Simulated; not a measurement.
Theory: DFT PBE, scalar-relativistic, plane waves, PAW. All cells share a 420 eV cutoff and Γ-centred k meshes spaced at most about 0.3 Å⁻¹ (about 0.25 or finer for metals, 2π included). Spin is collinear.

Temperature and zero-point effects are left out.

Two forms of MgScC4N4 were relaxed alike.

1. (parallel moments up to 0.4 μB)

```cif
data_structure
_symmetry_space_group_name_H-M 'P-43m'
_symmetry_Int_Tables_number 215
_cell_length_a 6.3425
_cell_length_b 6.3425
_cell_length_c 6.3425
_cell_angle_alpha 90.000
_cell_angle_beta 90.000
_cell_angle_gamma 90.000
_cell_volume 255.14
loop_
_atom_site_label
_atom_site_type_symbol
_atom_site_symmetry_multiplicity
_atom_site_Wyckoff_symbol
_atom_site_fract_x
_atom_site_fract_y
_atom_site_fract_z
_atom_site_occupancy
Mg1 Mg 1 b 0.50000 0.50000 0.50000 1
Sc1 Sc 1 a 0.00000 0.00000 0.00000 1
C1 C 4 e 0.20731 0.20731 0.20731 1
N1 N 4 e 0.31387 0.31387 0.31387 1
```

2. (parallel moments up to 0.4 μB)

```cif
data_structure
_symmetry_space_group_name_H-M 'P-43m'
_symmetry_Int_Tables_number 215
_cell_length_a 6.3374
_cell_length_b 6.3374
_cell_length_c 6.3374
_cell_angle_alpha 90.000
_cell_angle_beta 90.000
_cell_angle_gamma 90.000
_cell_volume 254.52
loop_
_atom_site_label
_atom_site_type_symbol
_atom_site_symmetry_multiplicity
_atom_site_Wyckoff_symbol
_atom_site_fract_x
_atom_site_fract_y
_atom_site_fract_z
_atom_site_occupancy
Mg1 Mg 1 a 0.00000 0.00000 0.00000 1
Sc1 Sc 1 b 0.50000 0.50000 0.50000 1
C1 C 4 e 0.19839 0.19839 0.19839 1
N1 N 4 e 0.30537 0.30537 0.30537 1
```

Question: Which arrangement of the elements on these sites is preferred, and by what margin?

Answer: They are level within the accuracy (2 meV/atom apart, with cell 2 the lower in these runs). The two share one framework of sites and differ in which element sits where. Cell 1 has space group P-43m (No. 215), 25.5 Å³/atom and no gap on its mesh; cell 2 has space group P-43m (No. 215), 25.5 Å³/atom and no gap. The shortest distance is 1.17 Å (C–N) in cell 1 and 1.17 Å (C–N) in cell 2. In cell 1, Mg has 4 N at 2.04 Å; around Sc lie 4 C at 2.28 Å; C is surrounded by 1 N at 1.17 Å and 1 Sc at 2.28 Å; around N lie 1 C at 1.17 Å and 1 Mg at 2.04 Å. In cell 2, around Mg lie 4 C at 2.18 Å; Sc is surrounded by 4 N at 2.14 Å; C has 1 N at 1.17 Å and 1 Mg at 2.18 Å; N is surrounded by 1 C at 1.17 Å and 1 Sc at 2.14 Å. Both come from invented guesses.

For metals, differences of a few meV/atom aren't resolved. Another magnetic order may lie lower. Cells relaxed within their symmetry can be saddle points.
